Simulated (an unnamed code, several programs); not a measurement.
Sr₃CaSe₄, ordered on the rocksalt lattice (I4/mmm) with 8 atoms a cell, relaxed with PBE in the unnamed code (plane waves, PAW): space group I4/mmm (No. 139), tetragonal; a = 6.223 Å, c = 12.420 Å in the conventional setting, 30.06 Å³ an atom. Ca is surrounded by 6 Se at 3.02–3.11 Å; Se is surrounded by 1 Ca at 3.02 Å and 5 Sr at 3.11–3.19 Å; Sr is surrounded by 6 Se at 3.10–3.11 Å; Se is surrounded by 4 Sr at 3.10–3.11 Å and 2 Ca at 3.11 Å; Sr is surrounded by 6 Se at 3.11–3.19 Å. The cell was then scaled with its shape and fractional coordinates held, which makes it stiffer than a relaxed compression. The calculation is spin-unpolarised, and the structure need not be a phase that has been made.

```tsv
V (Å³/atom)	E (meV/atom)
28.253	16.01
29.155	3.78
30.057	0.00
31.860	13.02
```

Problem. Pass a cubic E = c₀ + c₁u + c₂u² + c₃u³, with u = V − 29.831 Å³, through these points.

Solution. c₀ = 0.22, c₁ = -2.004, c₂ = 4.645, c₃ = -0.2701 (meV and Å³).

Problem. Where is the minimum, and what bulk modulus follows?

Solution. dE/du = 0 at u = +0.220, so V₀ = 30.05 Å³. B = V₀ d²E/dV² = 30.05 × (2c₂ + 6c₃u) = 30.05 × 8.934 = 268 meV/Å³, and 1 meV/Å³ is 0.16022 GPa: 43 GPa. A third-order Birch-Murnaghan fit to all five points gives 30.06 Å³ and 43 GPa.

Problem. Predict the energy and the pressure at the withheld volume, 30.959 Å³.

Solution. With u = +1.128: E ≈ 3.48 meV and P = −dE/dV ≈ -1.19 GPa. The run gives 3.43 meV and, from its stress, -1.19 GPa.

Cost: 5 of the runs behind this (PBE single point; inputs of 8 atoms) took 13 to 15 s of wall time each (median 14 s), on 2 threads of Arm Neoverse V1. Launch command: `dft run input.yaml --threads 2 --pin off --max-ram 3686MiB --backend cpu --events-out ev --progress --plain --runs-dir out`. The hosts were shared, so the times are rough. The unnamed code was a development build.
